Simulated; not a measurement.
# hBN monolayer: molecular dynamics, part 2 of 2

The plan is to see how the atoms of the slab or sheet move when hot. The start is relaxed first. Runs: 100 steps of 1 fs under a Nosé-Hoover thermostat at 900 K; 150 steps of 1 fs under a Nosé-Hoover thermostat at 1350 K. The slab cell is 4×4, 1 layer thick.

DFT PBE, plane waves, PAW, scalar-relativistic, no spin polarisation. Earlier steps stand in the parts before.

## 7. Run 2

150 steps of 1 fs under a Nosé-Hoover thermostat at 1350 K, starting from the last frame of an earlier run, with new velocities.

The input, input.yaml:

```yaml
crystal:
  lattice:
    - [10.04, 0.0, 0.0]
    - [-5.02, 8.694895, 0.0]
    - [0.0, 0.0, 11.0]
  atoms:
    - { symbol: B, position: [2.555e-05, 0.00029556, 0.09890033] }
    - { symbol: "N", position: [0.16684726, 0.08025817, 0.12816562] }
    - { symbol: B, position: [-0.00455251, 0.25313671, 0.08719538] }
    - { symbol: "N", position: [0.17026132, 0.33694618, 0.10188151] }
    - { symbol: B, position: [-0.00351756, 0.50147399, 0.07709008] }
    - { symbol: "N", position: [0.167403, 0.57890112, 0.08761876] }
    - { symbol: B, position: [0.00205669, 0.75600592, 0.08884547] }
    - { symbol: "N", position: [0.15937376, 0.82423419, 0.11539816] }
    - { symbol: B, position: [0.25628582, 0.00763313, 0.11733198] }
    - { symbol: "N", position: [0.41979653, 0.08943514, 0.1143361] }
    - { symbol: B, position: [0.24977338, 0.24941321, 0.10383471] }
    - { symbol: "N", position: [0.41237986, 0.32905536, 0.08089459] }
    - { symbol: B, position: [0.24328034, 0.49887735, 0.08845571] }
    - { symbol: "N", position: [0.41310071, 0.57739275, 0.07470766] }
    - { symbol: B, position: [0.25321054, 0.75349857, 0.08806405] }
    - { symbol: "N", position: [0.41296557, 0.83350579, 0.08302088] }
    - { symbol: B, position: [0.49880209, -0.00036594, 0.09066949] }
    - { symbol: "N", position: [0.66162794, 0.07948118, 0.08408569] }
    - { symbol: B, position: [0.50067861, 0.25308074, 0.09696162] }
    - { symbol: "N", position: [0.66930327, 0.32976483, 0.10816625] }
    - { symbol: B, position: [0.50264034, 0.49608062, 0.09924723] }
    - { symbol: "N", position: [0.66533404, 0.58003818, 0.08989008] }
    - { symbol: B, position: [0.50759254, 0.75111679, 0.07850575] }
    - { symbol: "N", position: [0.67553533, 0.83976069, 0.06881339] }
    - { symbol: B, position: [0.74921984, -0.00012815, 0.07702437] }
    - { symbol: "N", position: [0.91651629, 0.08752331, 0.08165606] }
    - { symbol: B, position: [0.75557758, 0.24261721, 0.08405608] }
    - { symbol: "N", position: [0.91125703, 0.33355095, 0.06923649] }
    - { symbol: B, position: [0.75015563, 0.4981198, 0.09455735] }
    - { symbol: "N", position: [0.91972576, 0.58737579, 0.07442065] }
    - { symbol: B, position: [0.74554331, 0.74622245, 0.09054715] }
    - { symbol: "N", position: [0.92001253, 0.84064726, 0.08705116] }
basis:
  ecutwfc: 420.0
kpoints:
  mp_grid: { grid: [1, 1, 1] }
hamiltonian:
  xc: pbe
scf:
  occupations: { method: fermi_dirac, width: 0.05 }
  lower_state_search: "off"
md:
  timestep: 1
  n_steps: 150
  ensemble: nvt_nose_hoover
  temperature: 1350.0
  initial_velocities: maxwell_boltzmann
  seed: 251049
  nose_hoover: { tau: 200.0, chain_length: 1 }
```

Command:

```sh
$ dft run input.yaml --threads 1 --pin off --max-ram 3072MiB --backend cpu --events-out ev --progress --plain --runs-dir out
```

The program printed, shortened:

```text
Warning: md: disabling space-group detection — thermal motion breaks the input geometry's symmetry, so no spatial operation reduces the k-mesh or symmetrises the density; time reversal is kept, so that k and −k are solved as one point where they differ and the mesh holds both, and exact [...]
Warning: RAYON_NUM_THREADS=1 ignored (pool sized by the plan → 1); use --threads N
[...]
Pseudopotentials: kind: paw
Pseudopotential: B, paw, valence charge 3, recommended cutoff 420 eV (normal), B.paw
Pseudopotential: N, paw, valence charge 5, recommended cutoff 420 eV (normal), N.paw
Functional definition: PBE
[...]
Crystal: 32 atoms, lattice volume = 960.264 Å³
Basis set: ecut = 420 eV, 18757 PW (Γ), exchange–correlation on 144×144×150 points (8 copies of the dense FFT grid, shifted against one another)
Bands: 96, of which v1, the nominal top of the filled ones, is band 64 counted from 1 (63 counted from 0)
Symmetry: 1 space group operations
k-points: 1
[...]
SCF iter   1: F=—  HF=-8675.425787 eV  |F-HF|=—  |Δ(HF+E_count)|=         —  Δρ=2.83e-3  dr2=3.00e-2  ethr=1.77e-3  ⟨swp⟩=15.0  Hψ=735  notcnv=0  defer=8
[...]
md step     0: t =     0.00 fs  T =  1350.0 K  F+E_penalty+E_count = -8675.43977649 eV  E_kin = 5.409531 eV  conserved = -8670.03024554 eV  (8 SCF iters)
[...]
md step     2: t =     2.00 fs  T =  1371.0 K  F+E_penalty+E_count = -8675.52475806 eV  E_kin = 5.493524 eV  conserved = -8670.03122824 eV  (8 SCF iters)
[...]
md step     3: t =     3.00 fs  T =  1335.3 K  F+E_penalty+E_count = -8675.38081189 eV  E_kin = 5.350740 eV  conserved = -8670.03005718 eV  (8 SCF iters)
```

## 8. More of the same log: dynamics from the last frame of the run before

The log, continued, shortened:

```text
md step     4: t =     4.00 fs  T =  1273.6 K  F+E_penalty+E_count = -8675.13143167 eV  E_kin = 5.103405 eV  conserved = -8670.02800724 eV  (8 SCF iters)
[...]
md step    18: t =    18.00 fs  T =  1181.7 K  F+E_penalty+E_count = -8674.76040212 eV  E_kin = 4.735180 eV  conserved = -8670.02990845 eV  (4 SCF iters)
[...]
md step    32: t =    32.00 fs  T =  1107.9 K  F+E_penalty+E_count = -8674.44848523 eV  E_kin = 4.439397 eV  conserved = -8670.02759208 eV  (4 SCF iters)
[...]
md step    46: t =    46.00 fs  T =  1182.9 K  F+E_penalty+E_count = -8674.72887704 eV  E_kin = 4.739766 eV  conserved = -8670.02864324 eV  (4 SCF iters)
[...]
md step    59: t =    59.00 fs  T =   988.8 K  F+E_penalty+E_count = -8673.91961796 eV  E_kin = 3.962175 eV  conserved = -8670.02487365 eV  (4 SCF iters)
[...]
md step   150: t =   150.00 fs  T =  1085.4 K  F+E_penalty+E_count = -8673.85745434 eV  E_kin = 4.349084 eV  conserved = -8670.01956352 eV  (8 SCF iters)
SCF converged after 8 iterations
Free energy (F): -8673.857454 eV
[...]
E sigma→0 (E₀):  -8673.857454 eV
Fermi energy:    -0.790004 eV
[...]
--- Forces (eV/Å), atoms counted from 1 ---
  atom   1  B      1.67624477    -3.59423448     0.09540943
  atom   2  N      0.56592421     0.76363142     0.99386272
  atom   3  B     -2.96853338    -0.63608150     0.70579864
  atom   4  N      0.72240671    -2.89527425    -0.09067883
  atom   5  B     -1.48206175     0.75790608     1.37887725
  atom   6  N      0.27992433    -2.68446185    -1.95174777
  atom   7  B     -3.50118409    -0.25354231    -0.64035831
  atom   8  N      2.58807773    -4.49268305     0.34734147
[...]
--- MD trajectory: 150 steps, t = 0.0 → 150.0 fs ---
  final state: T = 1085.4 K   F+E_penalty+E_count = -8673.85745434 eV   E_kin = 4.349084 eV
  conserved energy: peak-to-peak 1.631e-2 eV (5.097e-4 eV/atom) over 150.0 fs
```

It took 14 min on 1 thread of Arm Neoverse V1, shared host; peak memory 0.78 GiB.

## 9. What the atoms did

The trajectory, every 6 steps (energies from step 0); msd is the mean square displacement from the start, the centre of mass held:

```csv
time (fs),T (K),potential energy change (meV/atom),conserved energy change (meV/atom),msd N (Å²),msd B (Å²)
0.0,1350,0.0,0.00,0.000,0.000
6.0,1107,30.7,0.25,0.008,0.010
12.0,958,49.4,0.31,0.025,0.021
18.0,1182,21.2,0.01,0.044,0.017
24.0,1019,42.2,0.44,0.059,0.018
30.0,1214,17.5,-0.01,0.072,0.026
36.0,815,68.2,0.48,0.088,0.039
42.0,1032,41.0,0.19,0.094,0.047
48.0,1145,27.2,0.11,0.101,0.046
54.0,877,61.3,0.38,0.114,0.044
60.0,1018,43.9,0.12,0.123,0.048
66.0,1010,45.7,0.31,0.124,0.052
72.0,1208,21.2,0.07,0.116,0.056
78.0,1053,41.5,0.24,0.106,0.064
84.0,960,53.9,0.37,0.099,0.073
90.0,1194,25.0,0.08,0.098,0.074
96.0,1021,47.8,0.34,0.107,0.066
102.0,992,52.3,0.29,0.116,0.052
108.0,1011,50.6,0.19,0.119,0.043
114.0,1021,50.4,0.34,0.116,0.046
120.0,1297,16.7,0.03,0.108,0.056
126.0,1135,38.5,0.37,0.100,0.067
132.0,1260,23.8,0.18,0.095,0.076
138.0,1164,37.2,0.30,0.105,0.078
144.0,1043,53.6,0.35,0.125,0.080
150.0,1085,49.4,0.33,0.143,0.079
```

time (fs), T (K) and a bar:
```
      0.0       1350 ##############################
      7.0       1025 ##########
     13.0       1006 #########
     20.0       1117 ################
     26.0       1109 ###############
     33.0       1026 ##########
     39.0        857 
     46.0       1183 ####################
     52.0        942 #####
     59.0        989 ########
     65.0       1011 #########
     72.0       1208 #####################
     78.0       1053 ############
     85.0       1009 #########
     91.0       1176 ###################
     98.0       1011 #########
    104.0        993 ########
    111.0        978 #######
    117.0       1168 ###################
    124.0       1192 ####################
    130.0       1188 ####################
    137.0       1206 #####################
    143.0       1036 ###########
    150.0       1085 ##############
```

Maxima of the velocity power spectrum (cm⁻¹, relative height; resolution about 440 cm⁻¹): 280 (45), 720 (81), 1220 (100).

## 10. Frames from the trajectory

Extended XYZ, with forces in eV/Å:

```xyz
32
Lattice="10.040 0.000 0.000 -5.020 8.695 0.000 0.000 0.000 11.000" Properties=species:S:1:pos:R:3:forces:R:3 pbc="T T T" time_fs=50.0 T=1047 dE=1.2676
B    -0.031    0.044    1.192    0.152    0.536    0.619
N     1.270    0.669    1.268    0.827    1.322   -0.415
B    -1.293    2.177    1.225    1.415   -1.099   -0.076
N     0.059    2.856    1.270   -1.649   -1.296   -0.312
B    -2.532    4.325    0.999    0.934   -0.452    0.368
N    -1.218    4.984    1.008   -1.282    2.928   -1.672
B    -3.704    6.532    1.074   -3.169   -2.043    0.030
N    -2.481    7.157    1.075    2.553    2.901   -1.494
B     2.542   -0.017    1.003   -1.729   -1.356    1.258
N     3.706    0.757    0.833    1.627    0.570   -1.010
B     1.326    2.093    1.367   -0.375    2.339    0.059
N     2.569    2.945    1.472    0.892   -2.450   -1.194
B    -0.013    4.266    1.006    2.218    0.583    1.871
N     1.251    5.067    1.111    0.263   -0.143   -0.174
B    -1.177    6.535    0.776   -2.192   -2.088    2.332
N    -0.033    7.365    0.722    2.314   -4.965   -0.751
B     4.974    0.039    0.564    0.023    2.721    1.374
N     6.215    0.796    0.606    2.435   -2.000    0.392
B     3.789    2.227    0.922   -0.257    0.081    0.228
N     5.049    2.960    0.533   -2.122   -1.788    1.564
B     2.580    4.368    1.324   -3.527   -0.175   -1.845
N     3.722    5.059    0.903    0.295    2.584    1.427
B     1.271    6.484    0.846   -1.399    1.299    0.271
N     2.505    7.240    0.880   -1.028    0.654    0.223
B     7.517    0.016    0.900   -2.648   -0.288   -0.493
N     8.693    0.683    1.228    2.123    2.658   -0.145
B     6.329    2.212    0.741   -2.785   -0.161   -0.553
N     7.505    2.875    1.101    1.502    0.746   -0.212
B     4.916    4.348    0.833    4.270   -0.336   -0.448
N     6.259    4.964    0.964   -1.363    4.622    0.166
B     3.702    6.534    1.060    3.506    0.541   -0.869
N     5.071    7.374    1.155   -1.824   -6.444   -0.521
32
Lattice="10.040 0.000 0.000 -5.020 8.695 0.000 0.000 0.000 11.000" Properties=species:S:1:pos:R:3:forces:R:3 pbc="T T T" time_fs=100.0 T=1006 dE=1.6039
B     0.005    0.094    1.149    0.828   -2.075    0.382
N     1.251    0.847    1.136    0.596   -3.912   -1.329
B    -1.224    2.257    1.151   -0.802   -3.495    0.323
N    -0.032    2.964    1.482    1.211   -0.694   -1.753
B    -2.522    4.369    0.980   -0.454   -1.148    0.967
N    -1.371    5.200    1.243    3.144   -2.776   -2.021
B    -3.754    6.486    0.968   -1.421   -1.535    0.525
N    -2.608    7.229    0.680    4.657    0.980   -0.924
B     2.539   -0.035    0.660   -2.471    2.402    2.116
N     3.753    0.782    0.641    0.635   -5.205   -0.825
B     1.221    2.233    1.129    1.118    0.657   -0.387
N     2.507    2.837    0.691   -1.155    2.735    2.013
B    -0.087    4.350    1.190    0.704    3.649    2.078
N     1.204    5.148    1.257    0.220   -5.340   -1.706
B    -1.234    6.549    0.783   -1.451    1.202    1.524
N     0.030    7.314    0.865   -1.149   -1.394   -1.490
B     5.035    0.052    0.677    0.821   -0.158    1.467
N     6.330    0.714    0.892   -0.300   -1.628   -0.551
B     3.787    2.127    0.799   -1.189    2.346   -0.421
N     5.024    2.799    0.967    0.233    1.900    0.550
B     2.505    4.265    0.997   -0.076    2.669    0.044
N     3.804    5.062    1.020   -2.584   -1.131    0.794
B     1.255    6.503    0.978   -0.442    1.440    1.170
N     2.533    7.124    1.122    0.215    3.520   -0.738
B     7.612   -0.107    0.999   -2.945    1.215    0.437
N     8.738    0.713    1.138    3.012    1.412    0.119
B     6.309    2.135    0.951    1.128    0.367   -0.797
N     7.611    2.875    0.868   -2.567    2.327    0.492
B     4.956    4.264    1.104    2.527    0.051   -1.159
N     6.244    4.975    1.074   -0.526    1.963   -0.353
B     3.798    6.524    1.182    2.125   -1.344   -0.728
N     5.120    7.260    1.157   -3.643    1.000    0.180
32
Lattice="10.040 0.000 0.000 -5.020 8.695 0.000 0.000 0.000 11.000" Properties=species:S:1:pos:R:3:forces:R:3 pbc="T T T" time_fs=150.0 T=1085 dE=1.5823
B    -0.068    0.100    0.825    1.676   -3.594    0.095
N     1.235    0.692    0.571    0.566    0.764    0.994
B    -1.228    2.190    1.020   -2.969   -0.636    0.706
N    -0.042    2.927    0.644    0.722   -2.895   -0.091
B    -2.445    4.259    1.052   -1.482    0.758    1.379
N    -1.212    5.047    1.097    0.280   -2.684   -1.952
B    -3.697    6.500    0.962   -3.501   -0.254   -0.640
N    -2.532    7.254    0.978    2.588   -4.493    0.347
B     2.584   -0.135    0.772   -2.141    7.072   -0.374
N     3.786    0.730    0.856    0.038   -1.687    0.361
B     1.221    2.163    0.692    1.188   -0.948   -0.566
N     2.509    2.851    0.847    1.482   -1.184    0.468
B     0.073    4.304    0.711   -1.075    2.711    3.466
N     1.300    4.983    1.061   -0.673    1.344   -1.999
B    -1.296    6.417    1.071    1.710    4.338    0.576
N    -0.022    7.270    1.228   -1.156   -1.244   -1.735
B     5.043    0.052    1.020   -0.214   -1.709    0.809
N     6.254    0.810    1.124   -1.103   -0.621    0.395
B     3.851    2.130    1.008   -2.645    2.099   -2.239
N     5.057    2.978    0.929   -4.039    0.794    1.387
B     2.575    4.241    0.985   -0.648    3.765    1.084
N     3.775    5.149    1.203   -0.505   -1.462   -0.411
B     1.185    6.499    1.080    1.813   -0.570    1.723
N     2.433    7.251    1.238    1.549    1.127   -0.911
B     7.467    0.038    1.165   -0.447   -1.047    0.316
N     8.711    0.728    1.082    2.372    1.412   -0.687
B     6.157    2.274    1.256    5.095   -2.842   -0.816
N     7.504    2.838    1.391    1.874    2.319   -1.556
B     5.002    4.464    1.101    1.501   -1.592   -1.119
N     6.335    5.038    0.938   -0.118    1.087    0.737
B     3.794    6.625    1.153   -2.206   -1.639   -0.224
N     5.035    7.253    0.911    0.469    1.513    0.477
```

Reading of run 2. Against a set 1350 K the second half averages 1097 K with a spread of 101 K (in equilibrium 32 atoms would scatter by about 198 K, over a far longer run); 41 meV/atom has gone into potential energy, and a thermostat that acts over some 200 fs has not made it up in 150 fs. The conserved energy strays from its start by at most 0.48 meV/atom, 0.4 % of the mean kinetic energy, which is good for a step of 1 fs. The atom that moves most swings out by 0.84 Å (the median distance to the nearest neighbour, bonds to H left out, is 1.42 Å), and none ends a neighbour distance from its start.

## 11. What came out

What follows sums up all 2 parts.

| quantity | value |
| --- | --- |
| relaxation of the start | 0 moves, 0.000 eV lower |
| run 1: length | 100 steps of 1 fs |
| run 1: temperature, first and last step | 900 and 531 K |
| run 1: temperature, second half | mean 554 K, from 384 to 759 K |
| run 1: potential energy, second half | +80 meV/atom from this run's first step |
| run 1: largest change of the conserved energy | 1.03 meV/atom |
| run 1: mean square displacement, second half | N 0.041, B 0.027 Å² |
| run 2: length | 150 steps of 1 fs |
| run 2: temperature, first and last step | 1350 and 1085 K |
| run 2: temperature, second half | mean 1097 K, from 916 to 1297 K |
| run 2: potential energy, second half | +41 meV/atom from this run's first step |
| run 2: largest change of the conserved energy | 0.48 meV/atom |
| run 2: mean square displacement, second half | N 0.109, B 0.065 Å² |

**Reading.** Mean temperatures of the second halves: 554 K, 1097 K. In the last run: the atom that moves most swings out by 0.84 Å (the median distance to the nearest neighbour, bonds to H left out, is 1.42 Å), and none ends a neighbour distance from its start. Averages from a run of 150 fs with 32 atoms are rough.
